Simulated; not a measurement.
## Structure search for Ta₂H₃

Theory: DFT PBE, scalar-relativistic, plane waves, PAW. All cells share a 420 eV cutoff and Γ-centred k meshes spaced at most about 0.3 Å⁻¹ (about 0.25 or finer for metals, 2π included). No spin polarisation.

The zero of energy is the elements' standard structures at the same level (H₂ as a molecule); no fitted shifts are applied.

Temperature and zero-point effects are left out. Larger cells and other orderings weren't all tried, so the list isn't exhaustive. For metals, differences of a few meV/atom aren't resolved. Spin–orbit coupling, which can matter for Ta, is left out. With hydrogen, zero-point motion can shift formation energies by some tens of meV/atom.

Invented guesses were relaxed alike, and ends that match in structure were merged. ΔE counts from the first row. Coordination counts H atoms around Ta (those within 1.25 times the shortest such distance or 1.15 times the sum of covalent radii, 1.27 where that leaves under three; a plus sign parts nearer from farther groups; a slash parts the counts of unlike sites). The ends were matched against large subsets of the Crystallography Open Database and the Materials Project, so a missing match doesn't prove that a structure is unreported.

```
#          reached from                    type and space group  atoms  Å³/atom  coordination  ΔE (meV/atom)  gap on mesh (eV)  in databases                                                                                     checks
1    Pr2O3 type (P-3m1)  La2O3 (A sesquioxide), P-3m1 (No. 164)      5      8.7          Ta 7              0              0.00      no match  unstable against strain, though with no imaginary mode at Γ (other wave vectors untested)
2  corundum type (R-3c)                corundum, R-3c (No. 167)     10      8.7          Ta 6             35              0.00      no match                                                                                          -
3      Ni3S2 type (R32)                           R32 (No. 155)      5      8.8          Ta 6             60              0.00      no match                                                                                          -
4    P2Rh3 type (P-4m2)                         P-4m2 (No. 115)      5      8.6          Ta 7             60              0.00      no match                                                                                          -
5           random cell                         Pm-3m (No. 221)      5      9.1       Ta 6/12            403              0.00      no match                                                                                          -
6  Th3Ga2 type (P4/mbm)                        P4/mbm (No. 127)     10      9.5        Ta 4+4            405              0.00      no match                                                                                          -
7           random cell                        P6/mmm (No. 191)      5      9.9        Ta 1+6            722              0.00      no match                                                                                          -
8           random cell                        P4/mmm (No. 123)      5     10.1        Ta 2/8            977              0.00      no match                                                                                          -
```

The lowest: Space group P-3m1 (No. 164), trigonal, a = 3.063 Å, c = 5.367 Å. Ta is surrounded by 4 H at 1.96–2.01 Å, 3 H at 2.17 Å and 9 Ta at 3.06–3.07 Å; H on a site of symmetry 3m is surrounded by 4 Ta at 1.96–2.01 Å and 3 H at 2.11 Å; H on a site of symmetry -3m has 6 Ta at 2.17 Å. Its energy over the elements is −0.09 eV/atom. A negative formation energy is needed for stability but isn't enough: competing phases decide. An observed structure of this formula, if there is one, may be missing.

```cif
data_structure
_symmetry_space_group_name_H-M 'P-3m1'
_symmetry_Int_Tables_number 164
_cell_length_a 3.0634
_cell_length_b 3.0634
_cell_length_c 5.3671
_cell_angle_alpha 90.000
_cell_angle_beta 90.000
_cell_angle_gamma 120.000
_cell_volume 43.62
loop_
_atom_site_label
_atom_site_type_symbol
_atom_site_symmetry_multiplicity
_atom_site_Wyckoff_symbol
_atom_site_fract_x
_atom_site_fract_y
_atom_site_fract_z
_atom_site_occupancy
Ta1 Ta 2 d 0.66667 0.33333 0.76638 1
H1 H 2 d 0.66667 0.33333 0.39273 1
H2 H 1 a 0.00000 0.00000 0.00000 1
```

The second: Space group R-3c (No. 167), trigonal, a = 5.011 Å, c = 12.055 Å. Ta has 6 H at 1.96–1.98 Å and 8 Ta at 3.01–3.06 Å; around H lie 4 Ta at 1.96–1.98 Å and 2 H at 2.22 Å. Counting H atoms around Ta, the first has Ta 7 and the second has Ta 6. Shaken at random and relaxed again, row 1 came back. Cells without such a test can be saddle points. Some types were kept out of the candidates beforehand, so the set may lack a known form.
